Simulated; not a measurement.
Computed with an electronic-structure code, DFT PBE, scalar-relativistic, plane waves, PAW. Settings: cutoff 420 eV, Γ-centred meshes spaced at most about 0.3 Å⁻¹, and about 0.25 Å⁻¹ or finer for metals (2π included), Gaussian smearing. No spin polarisation.

Temperature and zero-point effects are left out.

Compare these two cells of HfZr₃Te₈, each relaxed at this level.

A.

```cif
data_structure
_symmetry_space_group_name_H-M 'P-3m1'
_symmetry_Int_Tables_number 164
_cell_length_a 3.9717
_cell_length_b 3.9717
_cell_length_c 28.3463
_cell_angle_alpha 90.000
_cell_angle_beta 90.000
_cell_angle_gamma 120.000
_cell_volume 387.24
loop_
_atom_site_label
_atom_site_type_symbol
_atom_site_symmetry_multiplicity
_atom_site_Wyckoff_symbol
_atom_site_fract_x
_atom_site_fract_y
_atom_site_fract_z
_atom_site_occupancy
Zr1 Zr 2 c 0.00000 0.00000 0.75127 1
Zr2 Zr 1 a 0.00000 0.00000 0.00000 1
Hf1 Hf 1 b 0.00000 0.00000 0.50000 1
Te1 Te 2 d 0.33333 0.66667 0.81480 1
Te2 Te 2 d 0.33333 0.66667 0.06356 1
Te3 Te 2 d 0.33333 0.66667 0.31233 1
Te4 Te 2 d 0.33333 0.66667 0.56260 1
```

B.

```cif
data_structure
_symmetry_space_group_name_H-M 'P-3m1'
_symmetry_Int_Tables_number 164
_cell_length_a 7.9400
_cell_length_b 7.9400
_cell_length_c 7.0950
_cell_angle_alpha 90.000
_cell_angle_beta 90.000
_cell_angle_gamma 120.000
_cell_volume 387.36
loop_
_atom_site_label
_atom_site_type_symbol
_atom_site_symmetry_multiplicity
_atom_site_Wyckoff_symbol
_atom_site_fract_x
_atom_site_fract_y
_atom_site_fract_z
_atom_site_occupancy
Zr1 Zr 3 e 0.00000 0.50000 0.00000 1
Hf1 Hf 1 a 0.00000 0.00000 0.00000 1
Te1 Te 6 i 0.16566 0.33132 0.25289 1
Te2 Te 2 d 0.66667 0.33333 0.25406 1
```

Question: Which arrangement of the elements on these sites is preferred, and by what margin?

Answer: They are level within the accuracy (under 1 meV/atom apart). The two share one framework of sites and differ in which element sits where. A has Zr and Hf ordered on cadmium iodide sites, space group P-3m1 (No. 164), 32.3 Å³/atom and no gap on its mesh; B has Zr and Hf ordered on cadmium iodide sites, space group P-3m1 (No. 164), 32.3 Å³/atom and no gap. Counting Te atoms around Hf and Zr (those within 1.25 times the shortest such distance or 1.15 times the sum of covalent radii, 1.27 where that leaves under three), A and B both have Hf 6, Zr 6. Both come from invented guesses. Shaken at random and relaxed again, A came back. Shaken at random and relaxed again, B came back.

The k mesh leaves some 4 meV/atom of noise in the energy of each metallic cell. Weakly bound directions are ill-defined at this level, which has no dispersion term (P-3m1 at 32.3 Å³/atom), and this can change margins and order among such cells. These runs have no spin–orbit coupling, which can matter for Hf and Te.
